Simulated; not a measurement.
In₂GaN₃ as one 6-atom ordering (I-4m2) on the zincblende lattice at its r2SCAN geometry, run in a plane-wave code at 2 levels of theory. No spin polarisation and no zero-point or thermal motion; the cell was built from a prototype and may be hypothetical.

The r2SCAN input:
```yaml
crystal:
  lattice:
    - [-1.7009427072, 1.7009427072, 7.3026299549]
    - [1.7009427072, -1.7009427072, 7.3026299549]
    - [1.7009427072, 1.7009427072, -7.3026299549]
  atoms:
    - { symbol: Ga, position: [0.0, 0.0, 0.0] }
    - { symbol: "N", position: [0.429627419, 0.929627419, 0.5] }
    - { symbol: In, position: [0.3395418758, 0.3395418758, 0.0] }
    - { symbol: "N", position: [0.75, 0.25, 0.5] }
    - { symbol: In, position: [0.6604581242, 0.6604581242, 0.0] }
    - { symbol: "N", position: [0.070372581, 0.570372581, 0.5] }
kpoints:
  mp_grid: { grid: [10, 10, 10] }
  band_path:
    path:
      - [0.0, 0.0, 0.0]
      - [0.0, 0.0, 0.5]
      - [0.25, 0.25, 0.25]
      - [0.0, 0.5, 0.0]
      - [0.5, 0.5, -0.5]
      - [0.2635631571, 0.7364368429, -0.2635631571]
      - [-0.2635631571, 0.2635631571, 0.2635631571]
      - [-0.0271263141, 0.0271263141, 0.5]
      - [0.5, 0.5, -0.0271263141]
    npoints: 1
hamiltonian:
  xc: r2scan
scf:
  occupations: { method: fermi_dirac, width: 0.02 }
  n_extra_bands: 5
output:
  forces: true
  stress: true
  eigenvalues: true
```

Main results, then, where recorded, the levels near the gap in eV from the Fermi energy (columns number the bands from 0), one row a point of the path (Γ, X, P, N, M, S, S₀, R, G):
```
Crystal: 6 atoms, lattice volume = 84.512 Å³
Symmetry: 8 space group operations
Space group: I-4m2 (ITA 119)
```
```
Basis set: ecut = 500 eV, 2159 PW (Γ), FFT grids on a1+a3, a2+a3, a3
k-points: 102 of 1000 (time reversal used)
SCF 1 converged in 8 iterations: F = -16169.707282 eV  dr2 = 4.42e-8
Free energy (F): -16169.707282 eV
Fermi energy:    9.633361 eV
--- Forces (eV/Å), atoms counted from 1 ---
  atom   1  Ga      0.00000      0.00000      0.00000
  atom   2  N       0.00000      0.00000    -0.00274
  atom   3  In      0.00000      0.00000      0.00491
  atom   4  N       0.00000      0.00000      0.00000
  atom   5  In      0.00000      0.00000    -0.00491
  atom   6  N       0.00000      0.00000      0.00274
--- Stress (GPa, compression-positive) ---
       -0.004436       0.000000       0.000000
        0.000000      -0.004436       0.000000
        0.000000       0.000000      -0.006042
  P = ⅓ Tr σ = -0.0050 GPa (-0.050 kbar)
```
```tsv
band_23	band_24	band_25	band_26	band_27	band_28	band_29
-1.788	-0.455	-0.177	-0.177	0.147	3.753	3.760
-3.275	-3.270	-2.683	-2.574	3.154	4.694	5.118
-3.099	-2.963	-2.852	-2.608	3.609	3.729	5.818
-1.811	-1.147	-0.913	-0.847	3.522	4.527	4.879
-1.052	-1.052	-0.683	-0.683	2.178	2.581	3.516
-1.537	-1.375	-0.950	-0.805	3.589	3.981	5.368
-1.537	-1.375	-0.950	-0.805	3.589	3.981	5.368
-3.184	-3.123	-2.702	-2.595	3.212	4.704	5.119
-3.184	-3.123	-2.702	-2.595	3.212	4.704	5.119
```

r2SCAN gives a direct gap of 0.32 eV at Γ.

HSE06. Against the first input these blocks differ (the band path and keys that only write files left aside):
```yaml
kpoints:
  mp_grid: { grid: [6, 6, 6] }
hamiltonian:
  xc: hse06
```

```
Basis set: ecut = 420 eV, 1649 PW (Γ), FFT grids on a1+a3, a2+a3, a3
k-points: 30 of 216 (time reversal used)
SCF 1 converged in 8 iterations: F = -16130.828472 eV  dr2 = 4.81e-10
Exchange kernel: α = 0.2500, screened, ω = 0.2079 Å⁻¹, Wigner–Seitz truncation, v(0) = 1046.0815 eV·Å³, q-mesh 6×6×6
SCF 2 stopped early in 7 iterations: F = -16138.900869 eV  dr2 = 9.89e-6
hybrid outer 1: dexx = +2.790e-2 eV, tail = 7.31e-5 eV
SCF 3 converged in 8 iterations: F = -16138.900152 eV  dr2 = 7.44e-11
hybrid outer 2: dexx = +1.781e-6 eV, tail = 2.00e-8 eV, Δε = 2.21e-3 eV, ΔF = 4.56e-3 eV/Å
Free energy (F): -16138.900151 eV
Fermi energy:    9.469989 eV
--- Forces (eV/Å), atoms counted from 1 ---
  atom   1  Ga      0.00000      0.00000      0.00000
  atom   2  N       0.00000      0.00000    -0.14919
  atom   3  In      0.00000      0.00000      0.01155
  atom   4  N       0.00000      0.00000      0.00000
  atom   5  In      0.00000      0.00000    -0.01155
  atom   6  N       0.00000      0.00000      0.14919
--- Stress (GPa, compression-positive) ---
       -0.896261       0.000000       0.000000
        0.000000      -0.896261       0.000000
        0.000000       0.000000      -1.288100
  P = ⅓ Tr σ = -1.0269 GPa (-10.269 kbar)
```
```tsv
band_23	band_24	band_25	band_26	band_27	band_28	band_29
-2.231	-0.782	-0.511	-0.511	0.497	4.104	4.148
-3.776	-3.775	-3.153	-3.064	3.431	5.043	5.476
-3.596	-3.449	-3.324	-3.105	3.909	4.025	6.213
-2.215	-1.537	-1.310	-1.234	3.964	5.027	5.426
-1.437	-1.437	-1.059	-1.059	2.519	2.978	3.837
-1.939	-1.776	-1.347	-1.191	4.032	4.456	5.955
-1.939	-1.776	-1.347	-1.191	4.032	4.456	5.955
-3.703	-3.616	-3.174	-3.086	3.491	5.056	5.480
-3.703	-3.616	-3.174	-3.086	3.491	5.056	5.480
```

The HSE06 gap is direct at Γ: 1.01 eV. The mean pressure at these positions is -1.0 GPa, compression counted positive. (The program warns that its thresholds are loose for a hybrid's stress.)

Small level splittings and stresses of the hybrids carry the error of their coarser meshes.

Totals of different functionals can't be compared.

No spin-orbit coupling is included; it can move band edges with weight on the heavy atoms by tenths of an eV.

Timing: 5 timed runs behind this (inputs of 6 atoms) needed 8.8 s to 3.4 min of wall time each (median 50 s), on 4 threads of Arm Neoverse V2. Of these: r2SCAN single point, 18 s; r2SCAN relaxation, 59 s; HSE06 single point, 3.4 min. Launch command: `dft run input.yaml --threads 4 --pin off --max-ram 6451MiB --backend cpu --events-out ev --progress --plain --runs-dir out`. Each time covers all that its run computed. The hosts were shared with other jobs. The program was a development build.
